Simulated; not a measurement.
**Ge, dhcp: geometry optimisation**

These are results of an electronic-structure code, DFT, PBEsol, plane waves (420 eV) with PAW, scalar-relativistic, not measurements. The PAW files were generated under PBE, with cores re-solved for the functional.

k-point mesh 12×12×4, Fermi-Dirac smearing 0.1 eV, no spin polarisation. Cell and atoms relax.

Starting structure:

```cif
data_structure
_symmetry_space_group_name_H-M 'P 1'
_symmetry_Int_Tables_number 1
_cell_length_a 3.0077
_cell_length_b 3.0077
_cell_length_c 9.8230
_cell_angle_alpha 90.000
_cell_angle_beta 90.000
_cell_angle_gamma 120.000
_cell_volume 76.95
loop_
_atom_site_label
_atom_site_type_symbol
_atom_site_fract_x
_atom_site_fract_y
_atom_site_fract_z
_atom_site_occupancy
Ge1 Ge 0.00000 0.00000 0.00000 1
Ge2 Ge 0.00000 0.00000 0.50000 1
Ge3 Ge 0.33333 0.66667 0.25000 1
Ge4 Ge 0.66667 0.33333 0.75000 1
```

**Question.** The pressure at the start is -2.6 GPa. By how much does the volume change?

**Answer.** From 19.24 to 18.47 Å³ per atom, -4.0 %. The final cell has a = 2.988 Å, c = 9.553 Å (c/a = 3.197).

**Question.** How much energy does the relaxation gain?

**Answer.** 6.5 meV per atom.

Path of the relaxation (the plane waves are chosen anew near the end, which can shift the energy a little):

```
step  E − E(final) (meV/atom)  V (Å³/atom)  P (GPa)  max force (eV/Å)
   0                     6.50       19.238    -2.58             0.000
   1                     1.75       18.123     1.50             0.000
   2                     0.10       18.516    -0.10             0.000
   3                     0.06       18.492    -0.02             0.000
   4                    -0.10       18.421     0.19             0.000
   5                    -0.17       18.453     0.01             0.000
   6                    -0.16       18.466    -0.02             0.000
   7                     0.00       18.466    -0.02             0.000
```

Timing: the PBEsol relaxation behind this (4 atoms in its input) took 28 s (wall time) on 2 threads (processor not recorded). The program was a development build.
